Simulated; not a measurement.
Relaxed sheet of SiSO (a trial structure of the 1T type), cell area A = 7.754 Å²:

```xyz
3
Lattice="2.9922 0.0000 0.0000 -1.4961 2.5913 0.0000 0.0000 0.0000 32.0000" Properties=species:S:1:pos:R:3 pbc="T T F"
Si    0.0000    0.0000   16.1666
O     0.0000    1.7275   17.0415
S     1.4961    0.8638   14.7919
```

All numbers below come from DFT PBE+D3(BJ), scalar-relativistic, plane waves, PAW. Settings: cutoff 420 eV, Γ-centred mesh 12×12×1 on the computed 3-atom cell, Gaussian smearing of 0.02 eV; no spin polarisation. The sheet is isolated along c (Coulomb cut-off).

Under biaxial strain, atoms relaxed, stress positive in compression; ΔE is the free energy at this smearing, of which the stress is the derivative:

```
strain (%)  σxx (N/m)  σyy (N/m)  ΔE (meV/cell) thickness (Å)
        -2      4.027      4.027          37.19          2.278
        +2     -3.255     -3.255          32.99          2.219
```

Q: Which in-plane elastic constants follow from the stresses?

A: With εxx = εyy = ε the tension along x is (C11 + C12)ε. The central difference gives C11 + C12 = (4.027 − (-3.255))/0.04 = 182.0 N/m and C22 + C12 = 182.0 N/m. The layer modulus for a change of area, (C11 + C22 + 2C12)/4, is 91.0 N/m.

Q: Do the energies agree?

A: The second difference [ΔE(−ε) + ΔE(+ε)]/(A·ε²) = (37.19 + 32.99) meV/(7.754 Å² × 0.0004) × 16.02 N/m per eV/Å² = 362.5 N/m should equal C11 + C22 + 2C12 = 364.1 N/m; they differ by 0.4 %, so the two routes agree. The stress in compression and in tension differ in size because of the third-order constants.

Q: The unstrained thickness between the outer atoms is 2.250 Å. How does it respond?

A: d ln t/dε = (2.219 − 2.278)/(2.250 × 0.04) = -0.66: the sheet thins as it is stretched, as its bonds turn towards the plane.

Q: The gap on the k mesh is 1.100 eV at −2 %, 1.266 eV unstrained and 1.422 eV at +2 %. What is its slope?

A: On the stretched side 78 meV a percent, on the compressed side 83 meV a percent.

Wall time of the runs with 3 atoms in the input, where recorded: PBE+D3(BJ) cell relaxation, 15 s; PBE+D3(BJ) relaxation (5 runs), 18 to 20 s each. They ran on one thread (processor not recorded). The times give a sense of scale, and aren't a controlled comparison. The program was a development build.
